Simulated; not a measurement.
# GeOs (R-3m): convergence with ecutrho ratio

Aim: find how far ecutrho ratio must go before the results for GeOs settle, at PBE+U. This setting moves, with any that are tied to it; all else stays.

All numbers are computed with an electronic-structure code; they aren't measurements. Logs are shortened: lines on timing, memory, paths and dates and some standing lists are left out, and cuts for length are marked.

### Step 1. The crystal as given

The structure is trigonal, space group R-3m (No. 166). Conventional cell: a = 3.652 Å, b = 3.652 Å, c = 8.202 Å, α = 90.00°, β = 90.00°, γ = 120.00°. Around Ge (site symmetry -3m) lie 6 Os at 2.51 Å. Around Os (site symmetry -3m) lie 6 Ge at 2.51 Å.

The cell was built by a generator and needn't be a form met in nature.

### Step 2. With ecutrho ratio 4

input.yaml reads:

```yaml
crystal:
  lattice:
    - [1.82595168, 1.0542137, 2.73415303]
    - [-1.82595168, 1.0542137, 2.73415303]
    - [0.0, -2.10842739, 2.73415303]
  atoms:
    - { symbol: Ge, position: [0.5, 0.5, 0.5] }
    - { symbol: Os, position: [0.0, 0.0, 0.0] }
hamiltonian:
  xc: pbe
  pseudopotentials: { kind: nc_fr, accuracy: standard }
  hubbard: { sites: [{ species: Os, l: d, u_eff: 2.0 }] }
magnetization:
  noncollinear: true
  spin_orbit: true
kpoints:
  mp_grid: { grid: [8, 8, 8] }
scf:
  occupations: { method: gaussian, width: 0.05 }
output:
  forces: true
  stress: true
  eigenvalues: true
basis:
  ecutrho_ratio: 4
```

Potentials or basis: PseudoDojo standard (PBE files).

Launch:

```bash
$ dft run input.yaml --threads 2 --pin off --max-ram 5632MiB --backend cpu --events-out ev --progress --plain --runs-dir out
```

It took 26 s on 2 threads of Arm Neoverse V2, shared host; peak memory 1 GiB.

What came out:

```yaml
Free_energy: -5185.2022 eV
Pressure: 7.9 GPa
Band_gap_on_the_k_mesh: none (metal or under the smearing width)
```

### Step 3. With ecutrho ratio 5

input.yaml: that of step 2 with these lines changed.

```diff
@@ -24,2 +24,2 @@
 basis:
-  ecutrho_ratio: 4
+  ecutrho_ratio: 5
```

Potentials or basis: PseudoDojo standard (PBE files).

Launch:

```bash
$ dft run input.yaml --threads 2 --pin off --max-ram 5632MiB --backend cpu --events-out ev --progress --plain --runs-dir out
```

Run time: 26 s. Hardware: 2 threads of Arm Neoverse V2, shared host; peak memory 1.1 GiB.

What came out:

| Property | Result |
| --- | --- |
| Free energy | -5185.2022 eV |
| Pressure | 7.9 GPa |
| Band gap on the k mesh | none (metal or under the smearing width) |

### Step 4. With ecutrho ratio 6

input.yaml: that of step 3 with these lines changed.

```diff
@@ -24,2 +24,2 @@
 basis:
-  ecutrho_ratio: 5
+  ecutrho_ratio: 6
```

Launch:

```bash
$ dft run input.yaml --threads 2 --pin off --max-ram 5632MiB --backend cpu --events-out ev --progress --plain --runs-dir out
```

It took 26 s on 2 threads of Arm Neoverse V2, shared host; peak memory 1.1 GiB.

What came out:

* Free energy: -5185.2022 eV
* Pressure: 7.9 GPa
* Band gap on the k mesh: none (metal or under the smearing width)

### Step 5. With ecutrho ratio 8

input.yaml: that of step 4 with these lines changed.

```diff
@@ -24,2 +24,2 @@
 basis:
-  ecutrho_ratio: 6
+  ecutrho_ratio: 8
```

Launch:

```bash
$ dft run input.yaml --threads 2 --pin off --max-ram 5632MiB --backend cpu --events-out ev --progress --plain --runs-dir out
```

It took 27 s on 2 threads of Arm Neoverse V2, shared host; peak memory 1.2 GiB.

Results (log left out):

```yaml
Free_energy: -5185.2022 eV
Pressure: 7.9 GPa
Band_gap_on_the_k_mesh: none (metal or under the smearing width)
```

### Step 6. With ecutrho ratio 10

input.yaml: that of step 5 with these lines changed.

```diff
@@ -24,2 +24,2 @@
 basis:
-  ecutrho_ratio: 8
+  ecutrho_ratio: 10
```

Potentials or basis: PseudoDojo standard (PBE files).

Launch:

```bash
$ dft run input.yaml --threads 2 --pin off --max-ram 5632MiB --backend cpu --events-out ev --progress --plain --runs-dir out
```

It took 27 s on 2 threads of Arm Neoverse V2, shared host; peak memory 1.2 GiB.

It converged, with:

```yaml
Free_energy: -5185.2022 eV
Pressure: 7.9 GPa
Band_gap_on_the_k_mesh: none (metal or under the smearing width)
```

### Step 7. With ecutrho ratio 12

input.yaml: that of step 6 with these lines changed.

```diff
@@ -24,2 +24,2 @@
 basis:
-  ecutrho_ratio: 10
+  ecutrho_ratio: 12
```

Potentials or basis: PseudoDojo standard (PBE files).

Launch:

```bash
$ dft run input.yaml --threads 2 --pin off --max-ram 5632MiB --backend cpu --events-out ev --progress --plain --runs-dir out
```

Log:

```text
Warning: RAYON_NUM_THREADS=2 ignored (pool sized by the plan → 2); use --threads N
Engine: dft, aarch64-unknown-linux-gnu
Pseudopotentials: kind: nc_fr
Pseudopotential: Ge, nc_fr, valence charge 14, recommended cutoff 1061.244064 eV (normal), Ge.nc_fr.paw (PseudoDojo's, or run here from an input of PseudoDojo's; its table is named by hamiltonian.pseudopotentials.accuracy)
Pseudopotential: Os, nc_fr, valence charge 16, recommended cutoff 1006.821291 eV (normal), Os.nc_fr.paw (PseudoDojo's, or run here from an input of PseudoDojo's; its table is named by hamiltonian.pseudopotentials.accuracy)
Functional definition: PBE
  parameter kappa = 0.804
  parameter beta = 0.06672455060314922
  exchange = pbe_x(kappa = kappa, mu = beta*pi^2/3)
  correlation = pbe_c(beta = beta)
non-collinear run that drives no moment, with spin-orbit: no starting moment large enough to seed its density (crystal.atoms[].spin), no starting occupations that ask for one, no magnetisation constraint and no magnetic field, so the semilocal B_xc is pinned to zero
Crystal: 2 atoms, lattice volume = 31.579 Å³
Basis set: ecut = 1061.244064 eV, 2505 PW (Γ), exchange–correlation on 128×128×128 points (8 copies of the dense FFT grid, shifted against one another)
Bands: 38, of which v1, the nominal top of the filled ones, is band 30 counted from 1 (29 counted from 0)
Symmetry: 12 space group operations + 12 with time reversal
Magnetic group: BNS 166.98 (UNI 1328), of the structure as read, at distance tolerance 3.2e-5 Å
k-points: 65 of 512
Projection manifold: j_resolved (fully-relativistic pseudo-atomic orbitals)
Non-local potential: Ge, projectors of the file, l = 0: 2, l = 1: 4, l = 2: 4
Non-local potential: Os, projectors of the file, l = 0: 2, l = 1: 4, l = 2: 4, l = 3: 4
Initial density: superposition of atomic densities (chi_scale 0.1, normalization cell, long waves kept (reshape's long-wave potential 0.00 eV rms))
Initial wavefunctions: pseudopotential atomic-orbital guess
Functional: x = pbe(κ = 0.804, μ = 0.2195149727645171), c = pbe(β = 0.06672455060314922)
iter 1 solved again at ethr=4.34e-4 eV; its pass at ethr=3.10e-3 eV (dr2=1.30e-1 eV) is discarded
SCF iter   1: F=—  HF=-5184.940055 eV  |F-HF|=—  |Δ(HF+E_count)|=         —  Δρ=2.72e-2  dr2=1.28e-1  dr2_m=0.00e0 (ungated)  ethr=4.34e-4  |M|=0.00e0 ∫|m|=0.00e0 μB  |m|>n=0.0e0 m-floor=0.0e0 τ_xc=0.0e0  β_m=0.30  ⟨swp⟩=1.8  Hψ=18054  notcnv=0
preconditioner: auto → none  [insulator: Δε(μ)=0.070 eV  Ē_g=17.338 eV  σ=0.050 eV  W_gap=0.51  n_scr=14 (ndim 8)  ℏωp=31.0 eV  f_vac=0.000  D(μ)=0.83/eV (n_scr^D=6)  ε∞_Penn≈4.2]
SCF iter   2: F=—  HF=-5185.050558 eV  |F-HF|=—  |Δ(HF+E_count)|=   1.11e-1  Δρ=1.81e-2  dr2=4.14e-2  dr2_m=0.00e0 (ungated)  ethr=4.27e-4  |M|=0.00e0 ∫|m|=0.00e0 μB  |m|>n=0.0e0 m-floor=0.0e0 τ_xc=0.0e0  β_m=0.58  ⟨swp⟩=2.1  Hψ=3092  notcnv=0
SCF iter   3: F=—  HF=-5185.199828 eV  |F-HF|=—  |Δ(HF+E_count)|=   1.49e-1  Δρ=8.20e-3  dr2=2.47e-2  dr2_m=0.00e0 (ungated)  ethr=1.38e-4  |M|=0.00e0 ∫|m|=0.00e0 μB  |m|>n=0.0e0 m-floor=0.0e0 τ_xc=0.0e0  β_m=0.53  ⟨swp⟩=2.1  Hψ=4936  notcnv=0
SCF iter   4: F=—  HF=-5185.200510 eV  |F-HF|=—  |Δ(HF+E_count)|=   6.82e-4  Δρ=2.66e-3  dr2=3.01e-3  dr2_m=0.00e0 (ungated)  ethr=8.23e-5  |M|=0.00e0 ∫|m|=0.00e0 μB  |m|>n=0.0e0 m-floor=0.0e0 τ_xc=0.0e0  β_m=0.64  ⟨swp⟩=2.1  Hψ=3960  notcnv=0  defer=54
SCF iter   5: F=—  HF=-5185.201700 eV  |F-HF|=—  |Δ(HF+E_count)|=   1.19e-3  Δρ=9.33e-4  dr2=1.44e-4  dr2_m=0.00e0 (ungated)  ethr=1.00e-5  |M|=0.00e0 ∫|m|=0.00e0 μB  |m|>n=0.0e0 m-floor=0.0e0 τ_xc=0.0e0  β_m=0.82  ⟨swp⟩=2.3  Hψ=4580  notcnv=0  defer=54
SCF iter   6: F=—  HF=-5185.202047 eV  |F-HF|=—  |Δ(HF+E_count)|=   3.47e-4  Δρ=7.92e-4  dr2=2.01e-4  dr2_m=0.00e0 (ungated)  ethr=4.80e-7  |M|=0.00e0 ∫|m|=0.00e0 μB  |m|>n=0.0e0 m-floor=0.0e0 τ_xc=0.0e0  β_m=0.79  ⟨swp⟩=2.9  Hψ=5098  notcnv=0  defer=54
SCF iter   7: F=—  HF=-5185.202051 eV  |F-HF|=—  |Δ(HF+E_count)|=   4.28e-6  Δρ=2.66e-4  dr2=2.44e-5  dr2_m=0.00e0 (ungated)  ethr=4.80e-7  |M|=0.00e0 ∫|m|=0.00e0 μB  |m|>n=0.0e0 m-floor=0.0e0 τ_xc=0.0e0  β_m=0.88  ⟨swp⟩=2.3  Hψ=3789  notcnv=0  defer=54
SCF iter   8: F=—  HF=-5185.202225 eV  |F-HF|=—  |Δ(HF+E_count)|=   1.74e-4  Δρ=2.74e-5  dr2=1.89e-7  dr2_m=0.00e0 (ungated)  ethr=8.15e-8  |M|=0.00e0 ∫|m|=0.00e0 μB  |m|>n=0.0e0 m-floor=0.0e0 τ_xc=0.0e0  β_m=0.83  ⟨swp⟩=2.3  Hψ=4008  notcnv=0  defer=54
SCF iter   9: F=-5185.202225 eV  HF=-5185.202225 eV  |F-HF|=1.12e-9  |Δ(HF+E_count)|=   2.94e-8  Δρ=6.46e-6  dr2=4.49e-9  dr2_m=0.00e0 (ungated)  ethr=3.33e-10  |M|=0.00e0 ∫|m|=0.00e0 μB  |m|>n=0.0e0 m-floor=0.0e0 τ_xc=0.0e0  ⟨swp⟩=9.1  Hψ=13100  notcnv=0
SCF 1 converged in 9 iterations: F = -5185.202225 eV  dr2 = 4.49e-9
SCF converged after 9 iterations
Magnetization: |M| = 0.0000 μB,  M = (+0.0000, +0.0000, +0.0000) μB
Absolute magnetization: 0.0000 μB (∫|m|)
  site 0: m = (+0.0000, +0.0000, +0.0000) μB, |m| = 0.0000 μB  (R = 1.04 Å)
  site 1: m = (+0.0000, +0.0000, +0.0000) μB, |m| = 0.0000 μB  (R = 1.04 Å)
Free energy (F): -5185.202225 eV
Harris-Foulkes:  -5185.202225 eV  (|F-HF|=1.12e-9)
Internal energy: -5185.201169 eV  (E = F + TS)
E sigma→0 (E₀):  -5185.201697 eV
Entropy (-TS):   -0.001057 eV (-0.528 meV/atom)
Fermi energy:    18.487872 eV
--- Per-component energies (eV) ---
  E_band       = -182.997971
  E_kinetic    = 2602.097648
  E_local      = -2773.822922  (includes V_loc(G=0)·N_el)
  E_nonlocal   = -1137.029420
  E_hartree    = 957.730312
  E_xc         = -1159.624638
  E_vxc        = -786.030649  (∫ρ·V_xc dr)
  E_hubbard    = 1.813062  (on-site DFT+U / exact-exchange correction)
  E_vhub       = -3.670473  (the Hubbard potential's part of the band-sum identity)
  E_ewald      = -3676.365211
  E_smearing   = -0.001057  (= −TS)
  E_closure    = 0.000000  (closes the sum)
  Σ components = -5185.202225   (vs F -5185.202225, Δ=0.00e0)
--- Hubbard shell moments (per corrected site; Tr N, ν in electrons; μ in μ_B) ---
  shell 0: Tr N=7.2966  μ_S=(+0.0000, -0.0000, +0.0000)  μ_L=(+0.0000, -0.0000, +0.0000)  μ=(+0.0000, -0.0000, +0.0000)  ν=0.2938 (axis n/a)
--- Forces (eV/Å), atoms counted from 1 ---
  atom   1  Ge     0.00000000    -0.00000000     0.00000000
  atom   2  Os     0.00000000     0.00000000    -0.00000000
  max |Σ_I F_I| component: 1.10e-24 eV/Å
--- Stress (GPa, compression-positive) ---
       11.045168       0.000000       0.000000
       -0.000000      11.045168      -0.000000
        0.000000      -0.000000       1.544366
  P = ⅓ Tr σ = 7.8782 GPa (78.782 kbar)
--- Band table (eV; the first three rows and the last of 65) ---
  k-point 0: bands = ["-66.4353", "-66.4353", "-34.8913", "-34.8913", "-22.7766", "-22.7766", "-22.7719", "-22.7719", "-6.5036", "-6.5036", "-6.4965", "-6.4965", "-5.9329", "-5.9329", "-5.9274", "-5.9274", "-5.8908", "-5.8908", "5.9495", "5.9495", "15.2190", "15.2190", "15.3671", "15.3671", "16.6522", "16.6522", "16.8392", "16.8392", "17.0015", "17.0015", "20.8223", "20.8223", "21.4314", "21.4314", "22.2842", "22.2842", "27.1881", "27.1881"]
  k-point 1: bands = ["-66.4350", "-66.4350", "-34.8930", "-34.8930", "-22.7851", "-22.7851", "-22.7755", "-22.7755", "-6.4998", "-6.4998", "-6.4926", "-6.4926", "-5.9291", "-5.9291", "-5.9229", "-5.9229", "-5.8883", "-5.8883", "6.2557", "6.2557", "15.0560", "15.0560", "15.2202", "15.2202", "16.3410", "16.3410", "16.6015", "16.6015", "16.8464", "16.8464", "20.3671", "20.3671", "22.0523", "22.0523", "22.8906", "22.8906", "27.9313", "27.9313"]
  k-point 2: bands = ["-66.4344", "-66.4344", "-34.8972", "-34.8972", "-22.8087", "-22.8087", "-22.7808", "-22.7808", "-6.4909", "-6.4909", "-6.4830", "-6.4830", "-5.9215", "-5.9215", "-5.9105", "-5.9105", "-5.8822", "-5.8822", "7.1425", "7.1425", "14.1184", "14.1184", "14.7117", "14.7117", "15.4821", "15.4821", "16.7311", "16.7311", "17.0746", "17.0746", "19.3302", "19.3302", "23.8933", "23.8933", "24.4329", "24.4329", "26.6450", "26.6450"]
  k-point 64: bands = ["-66.4324", "-66.4324", "-34.9086", "-34.9086", "-22.8587", "-22.8587", "-22.8024", "-22.8024", "-6.4726", "-6.4726", "-6.4681", "-6.4681", "-5.9113", "-5.9113", "-5.8870", "-5.8870", "-5.8696", "-5.8696", "10.3387", "10.3387", "11.3704", "11.3704", "13.6204", "13.6204", "13.9650", "13.9650", "17.7838", "17.7838", "18.0133", "18.0133", "19.4281", "19.4281", "23.1166", "23.1166", "25.4118", "25.4118", "26.3691", "26.3691"]
Occupation matrices written to <dir>
```

Wall time 27 s (2 threads of Arm Neoverse V2, shared host); peak memory 1.3 GiB.

Results:

```yaml
Free_energy: -5185.2022 eV
Pressure: 7.9 GPa
Band_gap_on_the_k_mesh: none (metal or under the smearing width)
```

### Step 8. Result

| ecutrho ratio | energy less the tightest run, at zero smearing (meV/atom) | SCF cycles | CPU time (s) | peak memory (GiB) |
| --- | --- | --- | --- | --- |
| 4 | 0.00 | 9 | 52 | 1 |
| 5 | 0.00 | 9 | 52 | 1.1 |
| 6 | 0.00 | 9 | 53 | 1.1 |
| 8 | 0.00 | 9 | 53 | 1.2 |
| 10 | 0.00 | 9 | 53 | 1.2 |
| 12 | 0.00 | 9 | 54 | 1.3 |

Against the tightest run, the energy stays within 1 meV/atom from 4 on. The tightest run that finished is the yardstick and may itself not be fully converged.

Caveats: U without spin polarisation on a metal has little footing; the U is typed as a test and isn't derived for this compound.
